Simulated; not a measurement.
**KBr: a single-point run**

Wanted: a converged single-point run for KBr, and a check of what comes out. The structure is shown as the input types it. The cell is built on a prototype (zincblende) and needn't be the phase found in nature.

Method: density functional or hybrid calculation with the settings of its input, plane waves (as first typed).

5 further runs of the same task are left out: 1 for a known fault of the program, 4 that didn't finish.

## Step 1: Starting point

It takes space group F-43m (No. 216, cubic). Conventional cell: a = 7.377 Å, b = 7.377 Å, c = 7.377 Å, α = 90.00°, β = 90.00°, γ = 90.00°. K (site symmetry -43m) is surrounded by 4 Br at 3.19 Å. Br (site symmetry -43m) has 4 K at 3.19 Å as nearest neighbours.

As a file:

```
CELL_PARAMETERS angstrom
0.00000 3.68830 3.68830
3.68830 0.00000 3.68830
3.68830 3.68830 0.00000
ATOMIC_POSITIONS crystal
K 0.00000 0.00000 0.00000
Br 0.25000 0.25000 0.25000
```

## Step 2: Running it

Contents of input.yaml:

```yaml
crystal:
  lattice:
    - [0.0, 3.6882992816, 3.6882992816]
    - [3.6882992816, 0.0, 3.6882992816]
    - [3.6882992816, 3.6882992816, 0.0]
  atoms:
    - { symbol: K, position: [0.0, 0.0, 0.0] }
    - { symbol: Br, position: [0.25, 0.25, 0.25] }
kpoints:
  mp_grid: { grid: [4, 4, 4] }
hamiltonian:
  xc: pbe
scf:
  occupations: { method: gaussian, width: 1.5 }
  n_extra_bands: 4
output:
  forces: true
  stress: true
  eigenvalues: true
```

The run is started by

```
dft run input.yaml --threads 4 --pin off --max-ram 3686MiB --backend cpu --events-out ev --progress --plain --runs-dir out
```

**Question.** How will this run end, and is anything wrong with its input?

The run converged and reported no error. Convergence says nothing about whether the input makes sense.

Look at the input: scf.occupations.method is gaussian; scf.occupations.width is 1.5. Occupations are smeared over electronvolts, wider than many features of the bands.

To check: delete scf.occupations.width (the default then holds) and set scf.occupations.method to fixed.

Run times: of two timed runs behind this (inputs of 2 atoms), the shorter needed 0.49 s of wall time and the longer 0.6 s, on 4 threads of Intel Xeon Platinum 8488C (Sapphire Rapids). Of these: PBE single point, 0.6 s. The hosts were shared, so the times are rough. The program was a development build.
